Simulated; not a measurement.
**B started in the widest void in spinel ZnAl2O4, 57 atoms, charge 0**

Aim: let the atoms about the defect relax, then read the frontier levels and the spin by PBEsol and HSE06.

Program: an electronic-structure code, PAW, plane waves. These are calculated values, not measurements.

### Step 1. Starting point

57 atoms (8 Zn, 16 Al, 32 O, 1 B); a = 8.091 Å, b = 8.091 Å, c = 8.091 Å, α = 90.00°, β = 90.00°, γ = 90.00°. All atoms were shaken off their sites by about 0.02 Å along each axis. Defect site 1: (0.639, 0.375, 0.375). Starting moments add up to 1 μB.

Plan of the steps: (2) PBEsol relaxation at the single k point (¼, ¼, ¼), on 8 threads of Intel Xeon 6975P-C; (3) HSE06 single point at the single k point (¼, ¼, ¼), on 8 threads of Intel Xeon 6975P-C.

### Step 2. PBEsol relaxation in the fixed cell

The input, in.yaml:

```yaml
crystal:
  lattice:
    - [8.090807, 0.000000, 0.000000]
    - [0.000000, 8.090807, 0.000000]
    - [0.000000, 0.000000, 8.090807]
  atoms:
    - { symbol: Zn, position: [0.877621, 0.374029, 0.371493], spin: 0.125 }
    - { symbol: Zn, position: [0.377066, 0.871843, 0.375862] }
    - { symbol: Zn, position: [0.377052, 0.374242, 0.879367] }
    - { symbol: Zn, position: [0.132093, 0.121158, 0.124617] }
    - { symbol: Zn, position: [0.874353, 0.877456, 0.868793] }
    - { symbol: Zn, position: [0.628364, 0.625896, 0.125599] }
    - { symbol: Zn, position: [0.626439, 0.126811, 0.622826] }
    - { symbol: Zn, position: [0.124589, 0.626876, 0.625121] }
    - { symbol: Al, position: [0.502930, 0.999831, 0.997320] }
    - { symbol: Al, position: [0.749057, 0.250899, 0.000153] }
    - { symbol: Al, position: [0.747827, 0.000422, 0.256741] }
    - { symbol: Al, position: [0.999814, 0.498143, 0.997751] }
    - { symbol: Al, position: [0.250602, 0.752632, 0.999993] }
    - { symbol: Al, position: [0.000178, 0.997935, 0.502470] }
    - { symbol: Al, position: [0.497189, 0.499267, 0.497173], spin: 0.125 }
    - { symbol: Al, position: [0.246454, 0.248794, 0.499118] }
    - { symbol: Al, position: [0.248840, 0.498457, 0.253255] }
    - { symbol: Al, position: [0.502815, 0.248101, 0.248040], spin: 0.125 }
    - { symbol: Al, position: [0.747919, 0.754076, 0.500368] }
    - { symbol: Al, position: [0.247917, 0.999445, 0.749324] }
    - { symbol: Al, position: [0.751273, 0.501378, 0.752532] }
    - { symbol: Al, position: [0.998293, 0.746265, 0.248910] }
    - { symbol: Al, position: [0.002064, 0.246707, 0.748386] }
    - { symbol: Al, position: [0.495728, 0.756598, 0.749375] }
    - { symbol: O, position: [0.511749, 0.010507, 0.236408] }
    - { symbol: O, position: [0.735605, 0.234175, 0.231864], spin: 0.125 }
    - { symbol: O, position: [0.515152, 0.234323, 0.020443] }
    - { symbol: O, position: [0.733735, 0.011390, 0.013356] }
    - { symbol: O, position: [0.014693, 0.512154, 0.236000] }
    - { symbol: O, position: [0.238164, 0.735131, 0.236063] }
    - { symbol: O, position: [0.012558, 0.737183, 0.015702] }
    - { symbol: O, position: [0.239016, 0.516987, 0.013985] }
    - { symbol: O, position: [0.012968, 0.011599, 0.736964] }
    - { symbol: O, position: [0.239390, 0.237703, 0.738696] }
    - { symbol: O, position: [0.013391, 0.233893, 0.510061] }
    - { symbol: O, position: [0.236922, 0.012848, 0.512539] }
    - { symbol: O, position: [0.265048, 0.263803, 0.262197] }
    - { symbol: O, position: [0.491938, 0.489350, 0.264519], spin: 0.125 }
    - { symbol: O, position: [0.487151, 0.263679, 0.485501], spin: 0.125 }
    - { symbol: O, position: [0.268918, 0.485760, 0.487838] }
    - { symbol: O, position: [0.510560, 0.513787, 0.735542] }
    - { symbol: O, position: [0.738398, 0.740822, 0.737846] }
    - { symbol: O, position: [0.515137, 0.736264, 0.509961] }
    - { symbol: O, position: [0.737713, 0.509695, 0.511957], spin: 0.125 }
    - { symbol: O, position: [0.764199, 0.763150, 0.262460] }
    - { symbol: O, position: [0.981306, 0.994034, 0.261008] }
    - { symbol: O, position: [0.989322, 0.758147, 0.480132] }
    - { symbol: O, position: [0.763971, 0.987717, 0.480575] }
    - { symbol: O, position: [0.765415, 0.266377, 0.759914] }
    - { symbol: O, position: [0.985604, 0.484205, 0.765846] }
    - { symbol: O, position: [0.988341, 0.263000, 0.988162] }
    - { symbol: O, position: [0.764232, 0.483593, 0.983939] }
    - { symbol: O, position: [0.260103, 0.765060, 0.765727] }
    - { symbol: O, position: [0.485560, 0.987667, 0.765236] }
    - { symbol: O, position: [0.487563, 0.762483, 0.984335] }
    - { symbol: O, position: [0.265585, 0.987758, 0.987465] }
    - { symbol: B, position: [0.638604, 0.378104, 0.370761], spin: 0.125 }
  symmetry: { detect: false }
kpoints:
  mp_grid: { grid: [1, 1, 1], shift: [0.25, 0.25, 0.25] }
hamiltonian:
  xc: pbesol
magnetization:
  spin_polarized: true
scf:
  occupations: { method: fermi_dirac, width: 0.01 }
relax:
  f_tol: 0.03
  max_steps: 80
  escape_saddle: false
  adjacent_minimum: "off"
output:
  forces: true
  eigenvalues: true
  populations: true
```

On the command line:

```console
$ dft run in.yaml --threads 8 --pin off --max-ram 13300MiB --runs-dir r --events-out ev --progress --plain
```

The program printed:

```text
Pseudopotentials: kind: paw
Functional definition: PBEsol
  exchange = pbesol_x
  correlation = pbesol_c
Crystal: 57 atoms, lattice volume = 529.634 Å³
Basis set: ecut = 420 eV, 10395 PW (Γ), exchange–correlation on 120×120×120 points (8 copies of the dense FFT grid, shifted against one another)
Bands: 227, of which v1, the nominal top of the filled ones, is band 170 counted from 1 (169 counted from 0)
Symmetry: 1 space group operations
k-points: 1
Non-local potential: Zn, projectors of the file, l = 0: 2, l = 1: 2, l = 2: 3, l = 3: 1
Non-local potential: Al, projectors of the file, l = 0: 2, l = 1: 2, l = 2: 1
Non-local potential: O, projectors of the file, l = 0: 2, l = 1: 2, l = 2: 1
Non-local potential: B, projectors of the file, l = 0: 2, l = 1: 2, l = 2: 1
PAW form: soft (Blöchl's): semilocal exchange-correlation on the pseudo side does not see the compensation charge
PAW frozen core: Zn, regenerated for the run's functional, and the local potential with it (the file was generated under x = pbe(κ = 0.804, μ = 0.2195149727645171), c = pbe(β = 0.06672455060314922))
PAW frozen core: Al, regenerated for the run's functional, and the local potential with it (the file was generated under x = pbe(κ = 0.804, μ = 0.2195149727645171), c = pbe(β = 0.06672455060314922))
PAW frozen core: O, regenerated for the run's functional, and the local potential with it (the file was generated under x = pbe(κ = 0.804, μ = 0.2195149727645171), c = pbe(β = 0.06672455060314922))
PAW frozen core: B, regenerated for the run's functional, and the local potential with it (the file was generated under x = pbe(κ = 0.804, μ = 0.2195149727645171), c = pbe(β = 0.06672455060314922))
PAW one-centre angular grid: Zn, 590 points (default); XC on 64 Gauss nodes
PAW one-centre angular grid: Al, 110 points (default); XC on 64 Gauss nodes
PAW one-centre angular grid: O, 110 points (default); XC on 64 Gauss nodes
PAW one-centre angular grid: B, 110 points (default); XC on 64 Gauss nodes
Initial density: superposition of atomic densities (chi_scale 0.1, normalization cell, long waves kept (reshape's long-wave potential 0.27 eV rms))
Starting moments: Σ|m| = 1 μB on 8 of 57 sites
Initial wavefunctions: pseudopotential atomic-orbital guess
Functional: x = pbesol(κ = 0.804, μ = 0.12345679012345678), c = pbesol(β = 0.046)
SCF iter   1: F=—  HF=-52813.946985 eV  |F-HF|=—  |Δ(HF+E_count)|=         —  Δρ=5.82e-2 (↑5.82e-2 ↓5.82e-2)  dr2=5.86e1  dr2_m=2.16e-1  M=0.999 μB ∫|m|=1.034 μB  β_m=0.30  ethr=3.10e-3  ⟨swp⟩=5.5  Hψ=1778  notcnv=0  defer=72
preconditioner: auto → Resta (q_TF=auto, 2.533 Å⁻¹)  ε∞=4.1  [insulator: Δε(μ)=0.165 eV  Ē_g=16.953 eV  σ=0.010 eV  W_gap=1.00  n_scr=146 (ndim 8)  ℏωp=29.7 eV  f_vac=0.000  D(μ)=0.05/eV (n_scr^D=0)  ε∞_Penn≈4.1]
spin=Collinear: Resta preconditioning applied to the charge; magnetization (m = ρ↑ − ρ↓) channel mixes plain (no charge-response kernel on spin).
[... 15 lines of SCF cycles left out ...]
SCF iter  15: F=—  HF=-52793.918436 eV  |F-HF|=—  |Δ(HF+E_count)|=   1.27e-6  Δρ=1.14e-5 (↑1.14e-5 ↓9.23e-6)  dr2=9.88e-7  dr2_m=2.53e-7  M=1.000 μB ∫|m|=1.098 μB  β_m=0.75  ethr=1.23e-9  ⟨swp⟩=4.5  Hψ=1377  notcnv=0
SCF iter  16: F=-52793.918436 eV  HF=-52793.918436 eV  |F-HF|=1.56e-8  |Δ(HF+E_count)|=   1.85e-7  Δρ=3.01e-6 (↑3.01e-6 ↓2.55e-6)  dr2=2.45e-8  dr2_m=3.18e-8  M=1.000 μB ∫|m|=1.098 μB  ethr=2.91e-10  ⟨swp⟩=4.0  Hψ=1075  notcnv=0
SCF 1 converged in 16 iterations: F = -52793.918436 eV  dr2 = 2.45e-8
relax step   1: F+E_penalty+E_count = -52793.91843571 eV  Δ(F+E_penalty+E_count) = +0.000e0 eV  max|allowed force component| = 7.885e0 eV/Å  Δτ_max = 0.0000 Å  (16 SCF iters, dr2 threshold 2.25e-5 eV, accepted)
[... from here on, the SCF cycles and remarks between the steps are left out ...]
relax step   2: F+E_penalty+E_count = -52796.31790172 eV  Δ(F+E_penalty+E_count) = -2.399e0 eV  max|allowed force component| = 5.339e0 eV/Å  Δτ_max = 0.0865 Å  (8 SCF iters, dr2 threshold 1.00e-4 eV, accepted)
relax step   3: F+E_penalty+E_count = -52798.46764864 eV  Δ(F+E_penalty+E_count) = -2.150e0 eV  max|allowed force component| = 3.242e0 eV/Å  Δτ_max = 0.2000 Å  (7 SCF iters, dr2 threshold 1.00e-4 eV, accepted)
relax step   4: F+E_penalty+E_count = -52799.60054110 eV  Δ(F+E_penalty+E_count) = -1.133e0 eV  max|allowed force component| = 1.719e0 eV/Å  Δτ_max = 0.1973 Å  (7 SCF iters, dr2 threshold 1.00e-4 eV, accepted)
relax step   5: F+E_penalty+E_count = -52800.26993545 eV  Δ(F+E_penalty+E_count) = -6.694e-1 eV  max|allowed force component| = 1.348e0 eV/Å  Δτ_max = 0.2000 Å  (7 SCF iters, dr2 threshold 1.00e-4 eV, accepted)
relax step   6: F+E_penalty+E_count = -52800.68156346 eV  Δ(F+E_penalty+E_count) = -4.116e-1 eV  max|allowed force component| = 9.331e-1 eV/Å  Δτ_max = 0.1950 Å  (7 SCF iters, dr2 threshold 1.00e-4 eV, accepted)
relax step   7: F+E_penalty+E_count = -52800.92857104 eV  Δ(F+E_penalty+E_count) = -2.470e-1 eV  max|allowed force component| = 1.271e0 eV/Å  Δτ_max = 0.2000 Å  (7 SCF iters, dr2 threshold 1.00e-4 eV, accepted)
relax step   8: F+E_penalty+E_count = -52801.05934791 eV  Δ(F+E_penalty+E_count) = -1.308e-1 eV  max|allowed force component| = 4.219e-1 eV/Å  Δτ_max = 0.0469 Å  (6 SCF iters, dr2 threshold 1.00e-4 eV, accepted)
relax step   9: F+E_penalty+E_count = -52801.13324029 eV  Δ(F+E_penalty+E_count) = -7.389e-2 eV  max|allowed force component| = 5.224e-1 eV/Å  Δτ_max = 0.2000 Å  (8 SCF iters, dr2 threshold 1.96e-5 eV, accepted)
relax step  10: F+E_penalty+E_count = -52801.16894132 eV  Δ(F+E_penalty+E_count) = -3.570e-2 eV  max|allowed force component| = 1.605e-1 eV/Å  Δτ_max = 0.0804 Å  (6 SCF iters, dr2 threshold 3.01e-5 eV, accepted)
relax step  11: F+E_penalty+E_count = -52801.17257551 eV  Δ(F+E_penalty+E_count) = -3.634e-3 eV  max|allowed force component| = 5.293e-2 eV/Å  Δτ_max = 0.0182 Å  (6 SCF iters, dr2 threshold 2.43e-6 eV, accepted)
relax step  12: F+E_penalty+E_count = -52801.17358891 eV  Δ(F+E_penalty+E_count) = -1.013e-3 eV  max|allowed force component| = 1.612e-2 eV/Å  Δτ_max = 0.0119 Å  (8 SCF iters, accepted)
SCF converged after 8 iterations
Magnetization: 1.0000 μB (170.0000 up, 169.0000 down)
Absolute magnetization: 1.0741 μB (∫|ρ↑−ρ↓|, with the PAW one-centre terms)
Spin contamination: 0.0034 ħ² per cell (⟨S²⟩ above its minimum at these occupations)
Per-site moments (μB) at R_I (Å): [(0.032455521677044304, 0.8001057210340603), (0.00044361415714158484, 0.79256985707913), (7.725540413137035e-5, 0.7923340500873348), (0.00021187392361536194, 0.7942708668881647), (0.00020403502460852296, 0.7940971847683286), (0.03297825311683928, 0.8010344704532515), (0.0004624338948709743, 0.7927446326799871), (8.624801372066796e-5, 0.7923765409828165), (2.575345 [...]
Free energy (F): -52801.173589 eV
Harris-Foulkes:  -52801.173589 eV  (|F-HF|=9.65e-9)
Internal energy: -52801.173589 eV  (E = F + TS)
E sigma→0 (E₀):  -52801.173589 eV
Fermi energy:    12.282255 eV
--- Per-component energies (eV) ---
  E_band       = 588.662914
  E_kinetic    = 7231.177649
  E_local      = -24638.154795  (includes V_loc(G=0)·N_el)
  E_nonlocal   = 6669.479294
  E_hartree    = 9869.984591
  E_xc         = -4124.518251
  E_vxc        = -3978.433158  (∫ρ·V_xc dr)
  E_paw        = -26597.632743  (= ΣΔE_a)
  E_vpaw       = -4435.454131  (= ΣTr[D̂ρ^β])
  E_aug_tail   = 0.077178  (compensation charges beyond the density's cutoff)
  E_ewald      = -21219.415499
  E_core_change = 7.828988  (= ΣΔE_core)
  E_smearing   = -0.000000  (= −TS)
  E_closure    = 0.000000  (closes the sum)
  Σ components = -52801.173589   (vs F -52801.173589, Δ=0.00e0)
--- Forces (eV/Å), atoms counted from 1 ---
  atom   1  Zn    -0.00484798     0.00715402    -0.01481977
  atom   2  Zn    -0.00289627    -0.00187373    -0.00638825
  atom   3  Zn    -0.00441771     0.00266732     0.00807290
  atom   4  Zn    -0.00046439    -0.00001129     0.00007629
  atom   5  Zn     0.00425902    -0.00049977     0.00616972
  atom   6  Zn     0.01209717    -0.00738238     0.00321438
  atom   7  Zn     0.00298775     0.00360158    -0.00197267
  atom   8  Zn    -0.00199465    -0.00223797     0.00170910
  atom   9  Al    -0.00097327     0.00734598     0.00731010
  atom  10  Al     0.00944459     0.00925085    -0.00162839
  atom  11  Al     0.00507054    -0.00521284     0.00053207
  atom  12  Al     0.00051382     0.00046864     0.00526283
  atom  13  Al    -0.01416215    -0.00821133     0.00908285
  atom  14  Al     0.00248480    -0.00597800    -0.00804927
  atom  15  Al    -0.00974861    -0.00749405     0.00812983
  atom  16  Al     0.00384277     0.00009063    -0.00640728
  atom  17  Al    -0.01329608     0.00354211    -0.01153302
  atom  18  Al    -0.00700874    -0.00646984     0.00219913
  atom  19  Al     0.00486982     0.01173851    -0.01421769
  atom  20  Al    -0.00329557     0.00064669     0.00097018
  atom  21  Al     0.00380987    -0.00954915     0.00917089
  atom  22  Al     0.00528654    -0.00362851    -0.00655075
  atom  23  Al    -0.00235681     0.00638235     0.01254115
  atom  24  Al    -0.00303930    -0.00331372    -0.00473614
  atom  25  O      0.00214088    -0.00073068    -0.00075184
  atom  26  O      0.00650701     0.00119685     0.00005604
  atom  27  O     -0.00180572    -0.00339585    -0.00357850
  atom  28  O     -0.00006779    -0.00087702    -0.00383260
  atom  29  O     -0.00655537    -0.00148700     0.00489519
  atom  30  O      0.00518523     0.00349574     0.00234740
  atom  31  O     -0.00331765     0.00470305    -0.00406550
  atom  32  O      0.00244204     0.00051516    -0.00485205
  atom  33  O      0.00124793    -0.00228689    -0.00129605
  atom  34  O      0.00298975    -0.00517052    -0.00367685
  atom  35  O     -0.00219240     0.00207582     0.00508281
  atom  36  O     -0.00104705     0.00277591     0.00392365
  atom  37  O      0.00423012    -0.00052023     0.00518020
  atom  38  O      0.01109853    -0.00115975     0.01612286
  atom  39  O      0.00186432     0.00013777     0.00750720
  atom  40  O      0.00393540    -0.00269546     0.00112803
  atom  41  O      0.00617756     0.00357899    -0.00441166
  atom  42  O     -0.00234435    -0.00331748    -0.00513016
  atom  43  O      0.00021731     0.00417263     0.00987734
  atom  44  O     -0.00680622     0.00483682    -0.00654108
  atom  45  O      0.00192709    -0.00279160     0.00030600
  atom  46  O     -0.00647615     0.00436671     0.00319381
  atom  47  O     -0.00453433     0.00203369     0.00680536
  atom  48  O     -0.00515975    -0.00354533     0.00745553
  atom  49  O     -0.00496419    -0.00195071    -0.00468479
  atom  50  O     -0.00498079     0.00222026    -0.01053666
  atom  51  O     -0.00182017    -0.00328653    -0.00458444
  atom  52  O      0.00071348     0.00423029    -0.00200252
  atom  53  O      0.00735311     0.00573236    -0.00135510
  atom  54  O      0.00354653    -0.00262121    -0.00144966
  atom  55  O      0.00341902    -0.00203554    -0.00336967
  atom  56  O      0.00691608    -0.00128920    -0.00794701
  atom  57  B     -0.00604797     0.00207755     0.00208412
  max |Σ_I F_I| component: 4.34e-5 eV/Å
--- Band table (eV) ---
  k-point 0 ↑: bands = [... 157 lower levels ..., "6.9453", "7.0072", "7.0101", "7.0528", "7.0757", "7.0898", "7.1972", "7.2505", "7.2746", "7.4394", "7.4883", "10.2179", "11.9242", "12.6562", "13.8647", "13.9098", "14.1170", "14.3595", "14.4899", "14.7142", "14.9554", "15.3174", "15.4091", "15.5998", ... 46 higher levels ...]
[... 1 line left out ...]
--- Relaxed structure (12 steps of the walk, 12 accepted, 0 SCFs on fresh bases) ---
  F+E_penalty+E_count = -52801.17358891 eV   max|allowed force component| = 1.612e-2 eV/Å
  atoms:
    - { symbol: Zn, position: [0.8843886063335735, 0.3587759256099907, 0.3507878505616228] }
    - { symbol: Zn, position: [0.37215959429448964, 0.8745367961661119, 0.37614787833619806] }
[... 4 atoms left out ...]
    - { symbol: Zn, position: [0.6239388656920979, 0.12101443950636115, 0.6279725750723405] }
[... 7 atoms left out ...]
    - { symbol: Al, position: [0.4728994377352708, 0.49796042922386785, 0.5271994216048785] }
[... 2 atoms left out ...]
    - { symbol: Al, position: [0.501803221042659, 0.23496907217084598, 0.25782795442831224] }
[... 7 atoms left out ...]
    - { symbol: O, position: [0.7370701628953171, 0.21369524901949088, 0.22183893192119525] }
[... 11 atoms left out ...]
    - { symbol: O, position: [0.4907371457797809, 0.46777069857240755, 0.2944745999421461] }
    - { symbol: O, position: [0.4781805756487217, 0.25616525124575634, 0.49793784013787784] }
[... 4 atoms left out ...]
    - { symbol: O, position: [0.7054052883019012, 0.5280249324262847, 0.5101215347060754] }
[... 12 atoms left out ...]
    - { symbol: B, position: [0.6762694784445286, 0.49748085451017593, 0.32526612906635977] }
--- Löwdin populations: 57 sites ---
  site symbol       q [e]    m [muB]
     0     Zn     10.5380     0.0465
     1     Zn     10.4826     0.0002
[... 4 atoms left out ...]
     6     Zn     10.4827     0.0002
[... 7 atoms left out ...]
    14     Al      1.7842    -0.0013
[... 2 atoms left out ...]
    17     Al      1.7981     0.0051
[... 7 atoms left out ...]
    25      O      6.8765     0.0588
[... 11 atoms left out ...]
    37      O      6.6298     0.0570
    38      O      6.8836     0.0011
[... 4 atoms left out ...]
    43      O      6.6271     0.0563
[... 12 atoms left out ...]
    56      B      3.5116     0.5789
  spilling = 0.008304 (of n_electrons = 339.000000)
```

It took 47 s on 8 threads of Intel Xeon 6975P-C, shared host; peak memory 1.8 GiB.

Step by step:

```csv
accepted step,energy change (eV),largest force component (eV/Å),SCF cycles
1,0.000,7.885,16
2,-2.399,5.339,8
3,-4.549,3.242,7
4,-5.682,1.719,7
5,-6.351,1.348,7
6,-6.763,0.933,7
7,-7.010,1.271,7
8,-7.141,0.422,6
9,-7.215,0.522,8
10,-7.251,0.160,6
11,-7.254,0.053,6
12,-7.255,0.016,8
```

Largest shifts, less the median shift:

```csv
atom,shift (Å),dx,dy,dz
B57,1.098,0.311,0.986,-0.371
Al15,0.306,-0.191,0.009,0.240
O44,0.306,-0.256,0.168,-0.018
O38,0.285,-0.004,-0.155,0.239
Zn6,0.217,0.174,0.103,-0.078
Zn1,0.209,0.061,-0.104,-0.171
O45,0.206,0.117,0.169,0.002
O26,0.169,0.018,-0.146,-0.084
```

Neighbours of the placed atom B57, before and after:

```csv
atom,before (Å),after (Å),own shift (Å)
O44,1.755,1.534,0.301
O38,1.720,1.541,0.299
Zn1,1.934,2.034,0.215
Zn6,2.821,2.040,0.202
Al15,1.821,2.319,0.313
O26,1.799,2.493,0.185
O45,3.392,2.493,0.186
Al19,3.337,2.606,0.072
```

Top filled level 11.924 eV, lowest empty level 12.643 eV: 0.72 eV apart at the single k point (¼, ¼, ¼).

Where the spin sits (Löwdin, μB): B57 +0.58, O45 +0.06, O26 +0.06, O38 +0.06, O44 +0.06, Zn6 +0.05.

(Part 1 of 2 ends here.)
